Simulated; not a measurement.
# Surface calculation: rocksalt ZrS (110), 3 layers

The slab is cut from the rocksalt crystal, which needn't be the stable phase, as relaxed on PAW files (17.24 Å³/atom), with 16 Å of vacuum and a dipole correction:

```yaml
crystal:
  lattice:
    - [3.65351, 0.00000, 0.00000]
    - [0.00000, 5.16684, 0.00000]
    - [0.00000, 0.00000, 19.65350]
  atoms:
    - { symbol: Zr, position: [0.00000, 0.25000, 0.40705] }
    - { symbol: S, position: [0.00000, 0.75000, 0.40705] }
    - { symbol: Zr, position: [0.50000, 0.75000, 0.50000] }
    - { symbol: S, position: [0.50000, 0.25000, 0.50000] }
    - { symbol: Zr, position: [0.00000, 0.25000, 0.59295] }
    - { symbol: S, position: [0.00000, 0.75000, 0.59295] }
```

Computed with an electronic-structure code; functional PBEsol, scalar-relativistic. Settings: a Γ-centred 8×6×1 k mesh, Fermi–Dirac smearing of 0.02 eV, no spin polarisation. Methods: LAPW: all electrons, basis error target 1 meV/atom; PAW: frozen-core files, cutoff 420 eV.

The bulk energy comes from a cell in the slab's orientation on a 8×6×8 mesh. The surface energy is (E(slab) − N·E(bulk))/2A at zero smearing, the mean of both faces; thin slabs carry quantum-size effects.

The PAW files were made under PBE.

As cut, the LAPW slab lies 3.052 eV above 6 atoms of bulk. What surface energy is that?

Over two faces of 18.88 Å² it is 80.8 meV/Å², and times 16.02 J/m² per eV/Å² that gives γ = 1.295 J/m².

| method | γ as cut (J/m²) | γ relaxed (J/m²) | Φ as cut (eV) | Φ relaxed (eV) |
| --- | --- | --- | --- | --- |
| LAPW | 1.295 | 0.900 | 3.78 | 3.63 |
| PAW | 1.296 | 0.901 | 3.78 | 3.63 |

How do the spacings between the planes relax?

From the bottom face up: d12 -3.9 % of 1.827 Å, d23 -3.9 % of 1.827 Å. The outer plane rumples by 0.372 Å.

A field of 0.2 V/Å is applied along the normal, atoms held. What follows?

LAPW finds an induced dipole of 0.1468 e·Å a cell (PAW 0.1468), that is 7.04 Å for 4πα over the area, against 3.88 Å between the outer atoms.

A 3d core hole is made on one atom of each kind in every 1×1 cell (PAW hole dataset, neutral cell, valence without spin). What does it cost by layer?

layer 1 178.63 eV, layer 2 178.76 eV. Shifts between layers mean more than the absolute values, and a whole layer of holes screens otherwise than one hole.

Cost: 9 timed runs behind this (inputs of 4 to 6 atoms) took 1.8 s to 2.1 min of wall time each (median 22 s), on 2 threads of Intel Xeon 6975P-C (Granite Rapids). Launch command: `dft run input.yaml --threads 2 --pin off --max-ram 4096MiB --backend cpu --events-out ev --progress --plain --runs-dir out`. The hosts were shared, and the program was a development build.
